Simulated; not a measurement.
The elements of this relaxed trial crystal are hidden behind letters.

```
lattice vectors (Å)
   2.8765   -6.8254    0.0000
   2.8765    6.8254    0.0000
   0.0000    0.0000    3.2713
fractional positions
X 0.1315 0.8685 0.0000
X 0.8685 0.1315 0.0000
Z 0.3891 0.6109 0.5000
Z 0.6109 0.3891 0.5000
Q 0.0000 0.0000 0.0000
```

These are results of an electronic-structure code, DFT PBE, scalar-relativistic, plane waves, PAW, not measurements. Settings of the last relaxation (5-atom cell): 420 eV, 6×6×10 k points, Gaussian smearing of 0.10 eV, no spin polarisation.

```
Space group                               : Cmmm (No. 65)
Conventional cell                         : a = 5.753 Å, b = 13.651 Å, c = 3.271 Å
Volume per atom                           : 25.69 Å³
Density                                   : 7.49 g/cm³
Energy over the elements                  : −0.21 eV/atom
Gap on the 6×6×10 mesh of the 5-atom cell : 0 eV (a metal)
```

Energies are uncorrected and count from the elements' standard states at the same level.

**Question.** X is a p-block element of period 4, Z is a p-block element of period 6 and Q is a p-block element of period 2. Which elements are they?

**Answer.** X = Ge, Z = Bi, Q = O, so the formula is Ge2Bi2O. Density times volume gives a mean mass of 7.49 × 25.69/1.6605 = 115.9 u per atom, and this set has 115.8 u. Ge is surrounded by 1 O at 1.80 Å, 2 Ge at 3.27 Å, 4 Bi at 3.32 Å, 1 Ge at 3.59 Å, 2 O at 3.73 Å and 2 Bi at 3.88 Å; around Bi lie 1 Bi at 3.03 Å, 2 Bi at 3.27 Å, 4 Ge at 3.32 Å, 4 O at 3.64 Å and 2 Ge at 3.88 Å; O has 2 Ge at 1.80 Å, 2 O at 3.27 Å and 8 Bi at 3.64 Å. Other sets within the hints have nearly the same mass, so mass alone doesn't settle it; this one was computed.

Weakly bound directions are ill-defined at this level, which has no dispersion term. These runs have no spin–orbit coupling, which can matter for Bi. Symmetry constrained the relaxation, so the result can be a saddle point. Another cell of the same search, in P-3m1, lies 39 meV/atom lower, so this cell isn't the stable form at this level.

Time and hardware: 4 of the runs behind this (PBE cell relaxation; inputs of 5 atoms) needed 44 s to 12 min of wall time each, on one thread of Arm Neoverse V1. Launch command: `dft run input.yaml --threads 1 --pin off --max-ram 2560MiB --backend cpu --events-out ev --progress --plain --runs-dir out`. The hosts were shared with other jobs. The program was a development build.
